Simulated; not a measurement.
Structures of Hf3Re: which is lowest?

Plane-wave DFT with scalar-relativistic PAW potentials, cutoff 420 eV, Γ-centred meshes chosen by cell and gap, Gaussian smearing with energies taken to zero width. Every cell was relaxed (cell and atoms) in a run of its own, within the symmetry of its start. Functional: PBE.

Relaxed structures (starts from databases or built by putting these elements on another compound's sites):
A. Pm-3m, 4 atoms in the computed cell, a = 4.304 Å; sites (symmetry × multiplicity) Hf 4/mm.m × 3, Re m-3m × 1; start: built
B. P6_3/mmc, 8 atoms in the computed cell, a = 4.821 Å, c = 8.378 Å; sites (symmetry × multiplicity) Hf -6m2 × 2 + 3m. × 4, Re -6m2 × 2; start: built

Question: Rank them by energy. Could pressure change the order?

Answer:
```tsv
structure	group	E − E(lowest) (meV/atom)	V (Å³/atom)	gap on mesh (eV)
B	P6_3/mmc	0.0	21.08	0.00
A	Pm-3m	85	19.93	0.00
```

B is lowest, 85 meV/atom under A. A is denser by 1.14 Å³/atom, so pressure favours it: ΔE/ΔV, with ΔE in eV and 1 eV/Å³ = 160.2 GPa, gives about 12 GPa for equal enthalpy if both cells were rigid, a rough figure since the two compress differently. Other structures may lie lower than all of these, and vibrations aren't counted.

Spin-orbit coupling is left out, which matters for the bands of heavy elements.

Timing: of two timed runs behind this (PBE cell relaxation; inputs of 4 to 8 atoms), the shorter needed 71 s of wall time and the longer 14 min, on one thread of Intel Xeon Platinum 8259CL (Skylake/Cascade Lake) or Intel Xeon Platinum 8488C (Sapphire Rapids). The hosts were shared with other jobs. The program was a development build.
